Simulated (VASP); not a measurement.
Crystal: GaF.

```
CELL_PARAMETERS angstrom
0.00000 2.57696 2.57696
2.57696 0.00000 2.57696
2.57696 2.57696 0.00000
ATOMIC_POSITIONS crystal
Ga 0.25000 0.25000 0.25000
F 0.00000 0.00000 0.00000
```

The cell was built by a generator and needn't be a form met in nature.

| Property | Result |
| --- | --- |
| Program | VASP 6.6.1 |
| Task | relaxation of cell and atoms |
| Functional | revPBE |
| Dispersion | D3 |
| Potentials or basis | VASP PAW PBE potentials, release 64 (Ga_d, F) |
| Cutoff | 600 eV |
| k mesh | 9 × 9 × 9 |
| Occupations | fermi-dirac, width 0.05 eV |
| Spin | no spin polarisation |

At the start: pressure 15.4 GPa; volume 17.11 Å³/atom.

Problem. Where does the relaxation end?

Solution. Over 11 steps the energy falls by 377.5 meV/atom and the volume is 25.09 Å³/atom (+46.6 %); space group F-43m (No. 216, to 0.05 Å).

The path:
```tsv
step	energy change (eV)	largest force (eV/Å)	pressure (GPa)	volume (Å³)
1	0.0000	0.0000	15.42	34.23
2	-0.5595	0.0000	4.52	43.05
3	-0.7094	0.0000	5.50	47.19
4	-0.6818	0.0000	-3.24	56.25
5	-0.7420	0.0000	-1.68	52.38
6	-0.7545	0.0000	0.44	49.79
7	-0.7550	0.0000	-0.10	50.30
8	-0.7551	0.0000	0.03	50.17
9	-0.7551	0.0000	-0.06	50.18
10	-0.7551	0.0000	0.04	50.17
11	-0.7551	0.0000	-0.01	50.18
```

Final structure:
```cif
data_structure
_symmetry_space_group_name_H-M 'P 1'
_symmetry_Int_Tables_number 1
_cell_length_a 4.1400
_cell_length_b 4.1400
_cell_length_c 4.1400
_cell_angle_alpha 60.000
_cell_angle_beta 60.000
_cell_angle_gamma 60.000
_cell_volume 50.18
loop_
_atom_site_label
_atom_site_type_symbol
_atom_site_fract_x
_atom_site_fract_y
_atom_site_fract_z
_atom_site_occupancy
Ga1 Ga 0.25000 0.25000 0.25000 1
F1 F 0.00000 0.00000 0.00000 1
```

Caveat: the volume moved by over 15 % at a fixed basis, so the end points are rough; the PAW data sets were made with another functional, which shifts forces and pressure a little.

The revPBE+D3 cell relaxation behind this (2 atoms in its input) took 2.9 min on one MPI rank of AMD EPYC 7R13 (Zen 3). Launch command: `mpirun -np 1 vasp_std > vasp.out`. The host was shared with other jobs, which can slow a run.
